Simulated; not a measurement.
## Mg₃Au: input and output

Input file of the program:

```yaml
crystal:
  lattice:
    - [5.268801, 0.0, 0.0]
    - [0.0, 5.268801, 0.0]
    - [0.0, 0.0, 5.268801]
  atoms:
    - { symbol: Mg, position: [0.25, 0.0, 0.5] }
    - { symbol: Mg, position: [0.5, 0.75, 0.0] }
    - { symbol: Mg, position: [0.75, 0.0, 0.5] }
    - { symbol: Mg, position: [0.5, 0.25, 0.0] }
    - { symbol: Mg, position: [0.0, 0.5, 0.75] }
    - { symbol: Mg, position: [0.0, 0.5, 0.25] }
    - { symbol: Au, position: [0.0, 0.0, 0.0] }
    - { symbol: Au, position: [0.5, 0.5, 0.5] }
  symmetry: { tolerance: 0.0003 }
kpoints:
  mp_grid: { grid: [7, 7, 7], shift: [0, 0, 0] }
  band_path:
    path:
      - [0.0, 0.0, 0.0]
      - [0.0, 0.5, 0.0]
      - [0.5, 0.5, 0.0]
      - [0.0, 0.0, 0.0]
      - [0.5, 0.5, 0.5]
      - [0.0, 0.5, 0.0]
      - [0.5, 0.5, 0.5]
      - [0.5, 0.5, 0.0]
    npoints: 8
magnetization:
  spin_polarized: false
scf:
  occupations: { method: fermi_dirac }
  lower_state_search: "off"
  max_iter: 200
hamiltonian:
  pseudopotentials: { kind: paw }
  xc: pbe
basis:
  ecutwfc: 420
  fft_grid_basis: typed
output:
  forces: true
  stress: true
  eigenvalues: true
  bader: true
  populations: true
  elf: true
  write_potential: true
  volumetric_format: npy
  dos:
    e_range: [-12, 8]
    de: 0.05
    projected: { site_lists: { Au: [Au], Mg: [Mg] } }
checkpoint:
  read: saved_state
```

The saved state is an earlier solution for the same cell, perhaps on another mesh. 

Output (shortened):

```
Pseudopotentials: kind: paw
Pseudopotential: Mg, paw, valence charge 10, recommended cutoff 420 eV (normal), Mg.paw
Pseudopotential: Au, paw, valence charge 19, recommended cutoff 420 eV (normal), Au.paw
Functional definition: PBE
  exchange = pbe_x(kappa = kappa, mu = beta*pi^2/3)
  correlation = pbe_c(beta = beta)
Crystal: 8 atoms, lattice volume = 146.263 Å³
Basis set: ecut = 420 eV, 2897 PW (Γ), exchange–correlation on 72×72×72 points (8 copies of the dense FFT grid, shifted against one another)
Bands: 59, of which v1, the nominal top of the filled ones, is band 49 counted from 1 (48 counted from 0)
Symmetry: 48 space group operations
Space group: Pm-3n (ITA 223), of the structure as read, at distance tolerance 1.6e-3 Å
k-points: 20 of 343
Initial density: read from a saved state, or passed on in memory by an earlier SCF of this step, an earlier step, the calling program or the single point that the run made first
Functional: x = pbe(κ = 0.804, μ = 0.2195), c = pbe(β = 0.0667)
SCF iter   1: F=—  Δρ=5.36e-4  dr2=6.29e-4
SCF iter   2: F=—  Δρ=3.13e-4  dr2=2.04e-4
SCF iter   3: F=—  Δρ=8.04e-5  dr2=2.16e-5
SCF iter   4: F=—  Δρ=2.43e-5  dr2=6.37e-7
SCF iter   5: F=-37843.7643 eV  Δρ=5.48e-6  dr2=3.57e-8
Free energy (F): -37843.7643 eV
Harris-Foulkes:  -37843.7643 eV  (|F-HF|=1.50e-8)
Internal energy: -37843.6421 eV  (E = F + TS)
E sigma→0 (E₀):  -37843.7032 eV
Entropy (-TS):   -0.1222 eV (-15.277 meV/atom)
Fermi energy:    10.5480 eV
--- Per-component energies (eV) ---
  E_band       = -2668.3142
  E_kinetic    = 1665.0361
  E_local      = -13586.5996  (includes V_loc(G=0)·N_el)
  E_nonlocal   = 714.4904
  E_hartree    = 5100.5622
  E_xc         = -634.0474
  E_vxc        = -780.4266  (∫ρ·V_xc dr)
  E_paw        = -21161.9722  (= ΣΔE_a)
  E_vpaw       = -881.9460  (= ΣTr[D̂ρ^β])
  E_aug_tail   = 0.0028  (compensation charges beyond the density's cutoff)
  E_ewald      = -9941.1145
  E_smearing   = -0.1222  (= −TS)
--- Stress (GPa, compression-positive) ---
        4.7740       0.0000       0.0000
        0.0000       4.7740       0.0000
        0.0000       0.0000       4.7740
  P = ⅓ Tr σ = 4.7740 GPa (47.740 kbar)
--- Löwdin populations: 8 sites ---
  site symbol       q [e]
     0     Mg      9.3074
     1     Mg      9.3074
     2     Mg      9.3074
     3     Mg      9.3074
     4     Mg      9.3074
     5     Mg      9.3074
     6     Au     19.4203
     7     Au     19.4203
  spilling = 0.0338 (of n_electrons = 98.0000)
--- Bader charges: 8 sites ---
  site symbol  charge [e]  shift [e]
     0     Mg      1.2732     0.0000
     1     Mg      1.2732     0.0000
     2     Mg      1.2732     0.0000
     3     Mg      1.2732     0.0000
     4     Mg      1.2732     0.0000
     5     Mg      1.2732     0.0000
     6     Au     -3.8193     0.0000
     7     Au     -3.8199     0.0000
```

Origin: a known structure type with other elements, at an estimated volume, so it need not be a known compound.

Timing: the run behind this (8 atoms in its input) took 1.8 min on one thread (processor not recorded). The program was a development build.
